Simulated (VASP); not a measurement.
**Be2C in VASP: one cell, several levels of theory**

What does VASP give for Be2C in the antifluorite structure, the cell held fixed? Runs: PBE, r2SCAN.

The runs shown are made with VASP 6.6.1. PAW datasets, plane waves. (Simulation; spin polarisation is off.)

## 1. The system as given

The cell comes from an earlier relaxation with r2SCAN in another program.

It is cubic, Fm-3m (No. 225); a = 4.321 Å in the conventional setting, 6.72 Å³ an atom. C has 8 Be at 1.87 Å; Be has 4 C at 1.87 Å.

As a file:

```xyz
3
Lattice="0.0000 2.1605 2.1605 2.1605 0.0000 2.1605 2.1605 2.1605 0.0000" Properties=species:S:1:pos:R:3 pbc="T T T"
C     0.0000    0.0000    0.0000
Be    1.0802    1.0802    1.0802
Be    3.2407    3.2407    3.2407
```

## 2. PBE

Contents of INCAR:

```
ENCUT = 520.000000
SIGMA = 0.020000
EDIFF = 1.00e-07
GGA = PE
PREC = Accurate
IBRION = -1
ISIF = 2
ISMEAR = -1
NBANDS = 11
NELM = 120
NSW = 0
LASPH = .TRUE.
LCHARG = .FALSE.
LWAVE = .FALSE.
LREAL = .FALSE.
```

Contents of KPOINTS:

```
KPOINTS created by Atomic Simulation Environment
0
Gamma
10 10 10
0 0 0
```

Contents of KPOINTS_OPT:

```
special points
7
Reciprocal
0.0000000000 0.0000000000 0.0000000000 1
0.5000000000 0.0000000000 0.5000000000 1
0.6250000000 0.2500000000 0.6250000000 1
0.3750000000 0.3750000000 0.7500000000 1
0.5000000000 0.5000000000 0.5000000000 1
0.5000000000 0.2500000000 0.7500000000 1
0.0000000000 0.5000000000 0.5000000000 1
```

Contents of POSCAR:

```
C  Be
 1.0000000000000000
     0.0000000000000000    2.1604856385051030    2.1604856385051030
     2.1604856385051030    0.0000000000000000    2.1604856385051030
     2.1604856385051030    2.1604856385051030   -0.0000000000000000
 C   Be
   1   2
Cartesian
 -0.0000000000000000  0.0000000000000000 -0.0000000000000000
  1.0802428192525513  1.0802428192525513  1.0802428192525513
  3.2407284577576547  3.2407284577576547  3.2407284577576547
```

Potentials: the recommended PBE PAW datasets, 8 valence electrons in the neutral cell.

The run is started by

```console
> mpirun -np 1 vasp_std
```

## 3. r2SCAN

Contents of INCAR:

```
ENCUT = 520.000000
SIGMA = 0.010000
EDIFF = 1.00e-07
ALGO = Normal
METAGGA = R2SCAN
PREC = Accurate
IBRION = -1
ISIF = 2
ISMEAR = 0
NBANDS = 11
NELM = 120
NSW = 0
LASPH = .TRUE.
LCHARG = .TRUE.
LELF = .TRUE.
LWAVE = .FALSE.
LREAL = .FALSE.
```

KPOINTS is that of step 2.

KPOINTS_OPT is that of step 2.

POSCAR is that of step 2.

Before running it: what results should come out? Wanted: for each run, gap; pressure.

The runs gave:

```
 level  gap (eV)  pressure (GPa)
   PBE      1.16            1.45
r2SCAN      1.53            1.00
```

In words: The gap runs from 1.16 eV (PBE) to 1.53 eV (r2SCAN).

Wall-clock times with 3 atoms in the input: PBE single point, 6.8 s; r2SCAN single point, 22 s. They ran on one MPI rank of Intel Xeon Platinum 8488C. This isn't a like-for-like benchmark. The hosts were shared with other jobs.
